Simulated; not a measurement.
# SiGe (ordering on diamond): G0W0 against its settings

SiGe as one 4-atom ordering (Pmma) on the diamond lattice, relaxed with r2SCAN; one-shot G0W0 without spin-orbit coupling. Spin-unpolarised throughout. Whether this structure exists isn't addressed.

```
Si Ge
1.0
     3.92528    0.00000    0.00000
     0.00000    3.93059    0.00000
     0.00000    0.00000    5.53686
Si Ge
2 2
Direct
  0.75000 0.00000 0.87999
  0.25000 0.00000 0.12001
  0.25000 0.50000 0.36938
  0.75000 0.50000 0.63062
```

Gaps are read over the mesh points alone. G0W0 values are finite-basis, finite-mesh values.
```tsv
start	potentials	frequency model	mesh	empty bands	screening cutoff (eV)	Kohn-Sham gap (eV)	G0W0 gap (eV)	rough cost
PBE	PAW	contour deformation	4×4×2	138	80	0.37	0.70	70 core-seconds
PBE	PAW	contour deformation	4×4×2	321	140	0.37	0.78	6 core-minutes
HSE06	PAW	contour deformation	4×4×2	321	140	0.97	1.05	14 core-minutes
LDA	PAW	contour deformation	4×4×2	321	140	0.22	0.72	6 core-minutes
r2SCAN	PAW	contour deformation	4×4×2	321	140	0.61	0.91	6 core-minutes
PBE	PAW	Godby-Needs pole	4×4×2	321	140	0.37	0.76	6 core-minutes
PBE	PAW	contour deformation	6×6×4	138	80	0.37	0.74	9 core-minutes
PBE	norm-conserving	contour deformation	4×4×2	321	140	0.36	0.78	11 core-minutes
```

The quasiparticle gap on this mesh is 0.78 eV (Γ to S), against 0.37 eV from PBE: +0.41 eV. Renormalisation factors Z lie between 0.73 and 0.77.

Raising bands and cutoff together moves the gap by +0.08 eV (80 to 140 eV); the last step is still large, so the basis limit isn't reached. Starting from HSE06 (0.97 eV against PBE's 0.37 eV) gives 1.05 eV, +0.27 eV from G0W0@PBE at the same screening cutoff. Starting from LDA (0.22 eV against PBE's 0.37 eV) gives 0.72 eV, -0.06 eV from G0W0@PBE at the same screening cutoff. Starting from r2SCAN (0.61 eV against PBE's 0.37 eV) gives 0.91 eV, +0.13 eV from G0W0@PBE at the same screening cutoff. The Godby-Needs plasmon pole differs from contour deformation by -0.02 eV. A 6×6×4 mesh in place of 4×4×2 changes the opening over PBE by +0.04 eV (the gap on the mesh by +0.04 eV). Norm-conserving potentials (wave cutoff 1061 eV against 420 eV) shift the quasiparticle gap by 0.00 eV and the PBE gap by -0.01 eV. On these meshes the dielectric constant comes out too large, which adds an error that these runs don't bound. r2SCAN runs take a wave cutoff of 500 eV.

The program warns that the k mesh is coarse for exact exchange in some of these runs, so their gaps aren't converged.

Hardware for the timed runs behind this: 2 threads of Arm Neoverse V1. The hosts were shared with other jobs. The program was a development build.
